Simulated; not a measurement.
KH built on the wurtzite prototype (it has left that coordination), relaxed with r2SCAN. It is hexagonal, P6_3/mmc (No. 194); conventional cell a = 4.737 Å, c = 5.624 Å, 27.32 Å³ an atom. K has 5 H at 2.74–2.81 Å; H has 5 K at 2.74–2.81 Å. The cell started from the wurtzite prototype, but the relaxation took it to the higher symmetry P6_3/mmc (No. 194), so the name no longer describes it.

The axes x, y and z are those of this cell:
```xyz
4
Lattice="4.7372 0.0000 0.0000 -2.3686 4.1025 0.0000 0.0000 0.0000 5.6236" Properties=species:S:1:pos:R:3 pbc="T T T"
K     0.0000    2.7350   -0.3515
K     2.3686    1.3675    2.4603
H     0.0000    2.7350    2.4603
H     2.3686    1.3675    5.2721
```

Unstrained: The PBE gap is indirect, 3.489 eV (H to M), below the direct gap of 3.595 eV at k = (1/2, 0, 0.300). r2SCAN gives an indirect gap of 3.719 eV, from H to M; the least direct gap is 3.862 eV at k = (0, -1/2, 1/4). With HSE06 the valence top lies at H and the conduction bottom at M, 4.456 eV higher; the smallest vertical gap, at k = (1/2, 0, 0.300), is 4.577 eV. Meshes: PBE 6×6×4, r2SCAN 6×6×4, HSE06 6×6×4. Strains are changes of length per length. After each strain the atoms were relaxed again with r2SCAN within the symmetry that the strain leaves, so tilts or polar shifts that break it weren't tested; points keep the names that they have in the unstrained zone. All values are calculated for a non-magnetic cell, which may be hypothetical.

Question: Estimate what isotropic +4.89 % on every length does to the gap.

Answer: PBE: the gap goes from 3.489 to 3.454 eV (-0.035 eV). r2SCAN: the gap goes from 3.719 to 3.697 eV (-0.022 eV). HSE06: the gap goes from 4.456 to 4.375 eV (-0.081 eV); the edges go from H → M to Γ–K (0.50) → M. The r2SCAN energy rises by 18.4 meV an atom.

Question: Estimate what uniaxial +4.71 % along z, other directions held does to the gap.

Answer: PBE: the gap goes from 3.489 to 3.525 eV (+0.036 eV). r2SCAN: the gap goes from 3.719 to 3.765 eV (+0.046 eV). HSE06: the gap goes from 4.456 to 4.481 eV (+0.025 eV). The r2SCAN energy rises by 4.5 meV an atom.

Coordinates of k points refer to the reciprocal vectors of the primitive cell of the runs.

The meshes of the hybrids are coarse, so their gaps aren't converged to the digits shown.

Wall-clock times with 4 atoms in the input: PBE single point (3 runs), 0.78 to 4.4 s each; r2SCAN single point (3 runs), 2 to 8.8 s each; HSE06 single point (3 runs), 45 s to 4 min each. They ran on 2 to 4 threads (processor not recorded). This isn't a like-for-like benchmark. The program was a development build.
